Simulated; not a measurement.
Method: DFT PBE, scalar-relativistic, plane waves, PAW. Settings: cutoff 420 eV, Γ-centred meshes spaced at most about 0.3 Å⁻¹, and about 0.25 Å⁻¹ or finer for metals (2π included), Gaussian smearing. No spin polarisation.

All energies are static (0 K, no zero-point motion).

Two forms of Sr3O2 were relaxed alike.

A.

```
CELL_PARAMETERS angstrom
6.17435 0.00000 0.00000
0.00000 6.17435 0.00000
0.00000 0.00000 6.17435
ATOMIC_POSITIONS crystal
Sr 0.00000 0.50000 0.50000
Sr 0.00000 0.50000 0.00000
Sr 0.50000 0.00000 0.50000
Sr 0.00000 0.00000 0.50000
Sr 0.50000 0.00000 0.00000
Sr 0.50000 0.50000 0.00000
O 0.25000 0.25000 0.25000
O 0.25000 0.75000 0.75000
O 0.75000 0.75000 0.25000
O 0.75000 0.25000 0.75000
```

B.

```
CELL_PARAMETERS angstrom
5.03334 0.00000 0.00000
0.00000 5.03334 0.00000
0.00000 0.00000 5.03334
ATOMIC_POSITIONS crystal
Sr 0.00000 0.50000 0.50000
Sr 0.50000 0.00000 0.50000
Sr 0.50000 0.50000 0.00000
O 0.50000 0.50000 0.50000
O 0.00000 0.00000 0.00000
```

Question: Which is lower in energy, and by how much?

Answer: A is lower, by 216 meV/atom. A has space group Pn-3m (No. 224), 23.5 Å³/atom and no gap on its mesh; B has space group Pm-3m (No. 221), 25.5 Å³/atom and no gap. Counting O atoms around Sr (those within 1.25 times the shortest such distance or 1.15 times the sum of covalent radii), A has Sr 4 and B has Sr 2. The denser one is the lower, and pressure would at first widen the difference. Both come from invented guesses. The lowest form computed isn't among them: it has the anti-corundum type, space group R-3c (No. 167), 22.5 Å³/atom and lies 0.61 eV/atom below the best shown.

A magnetic state wasn't ruled out in cells without spin, among them Pn-3m, Pm-3m. Cells relaxed within their symmetry can be saddle points. Some structure types and database cells were kept out of the candidates from the start, so a known form may be missing.
